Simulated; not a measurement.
All numbers below come from an electronic-structure code, DFT PBE, scalar-relativistic, plane waves, PAW. Settings: cutoff 420 eV, Γ-centred meshes spaced at most about 0.3 Å⁻¹, and about 0.25 Å⁻¹ or finer for metals (2π included), Gaussian smearing. No spin polarisation.

All energies are static (0 K, no zero-point motion).

Task: Order these relaxed structures of MgNi3Te4 by energy, lowest first, with the energy over the lowest of them.
A.

```cif
data_structure
_symmetry_space_group_name_H-M 'P-43m'
_symmetry_Int_Tables_number 215
_cell_length_a 5.9125
_cell_length_b 5.9125
_cell_length_c 5.9125
_cell_angle_alpha 90.000
_cell_angle_beta 90.000
_cell_angle_gamma 90.000
_cell_volume 206.69
loop_
_atom_site_label
_atom_site_type_symbol
_atom_site_symmetry_multiplicity
_atom_site_Wyckoff_symbol
_atom_site_fract_x
_atom_site_fract_y
_atom_site_fract_z
_atom_site_occupancy
Mg1 Mg 1 a 0.00000 0.00000 0.00000 1
Ni1 Ni 3 c 0.00000 0.50000 0.50000 1
Te1 Te 4 e 0.27273 0.27273 0.72727 1
```

B.

```cif
data_structure
_symmetry_space_group_name_H-M 'P-4m2'
_symmetry_Int_Tables_number 115
_cell_length_a 4.2122
_cell_length_b 4.2122
_cell_length_c 11.6527
_cell_angle_alpha 90.000
_cell_angle_beta 90.000
_cell_angle_gamma 90.000
_cell_volume 206.75
loop_
_atom_site_label
_atom_site_type_symbol
_atom_site_symmetry_multiplicity
_atom_site_Wyckoff_symbol
_atom_site_fract_x
_atom_site_fract_y
_atom_site_fract_z
_atom_site_occupancy
Mg1 Mg 1 c 0.50000 0.50000 0.50000 1
Ni1 Ni 2 e 0.00000 0.00000 0.77159 1
Ni2 Ni 1 b 0.50000 0.50000 0.00000 1
Te1 Te 2 g 0.50000 0.00000 0.88674 1
Te2 Te 2 g 0.50000 0.00000 0.34288 1
```

C.

```cif
data_structure
_symmetry_space_group_name_H-M 'P-3m1'
_symmetry_Int_Tables_number 164
_cell_length_a 4.1015
_cell_length_b 4.1015
_cell_length_c 11.2348
_cell_angle_alpha 90.000
_cell_angle_beta 90.000
_cell_angle_gamma 120.000
_cell_volume 163.68
loop_
_atom_site_label
_atom_site_type_symbol
_atom_site_symmetry_multiplicity
_atom_site_Wyckoff_symbol
_atom_site_fract_x
_atom_site_fract_y
_atom_site_fract_z
_atom_site_occupancy
Mg1 Mg 1 a 0.00000 0.00000 0.00000 1
Ni1 Ni 1 b 0.00000 0.00000 0.50000 1
Ni2 Ni 2 c 0.00000 0.00000 0.26184 1
Te1 Te 2 d 0.33333 0.66667 0.15631 1
Te2 Te 2 d 0.33333 0.66667 0.61132 1
```

Result: C (0 meV/atom), B (69 meV/atom), A (83 meV/atom). Forms: C P-3m1; B P-4m2; A P-43m. Counting Te atoms around Mg and Ni (those within 1.25 times the shortest such distance or 1.15 times the sum of covalent radii): C has Mg 6, Ni 6; B has Mg 4, Ni 4; A has Mg 4, Ni 4. All come from invented guesses. Shaken at random and relaxed again, C came back.

For metals, differences of a few meV/atom aren't resolved. Spin–orbit coupling, which can matter for Te, is left out. Cells without such a test can be saddle points. Some types were kept out of the candidates beforehand, so the set may lack a known form.
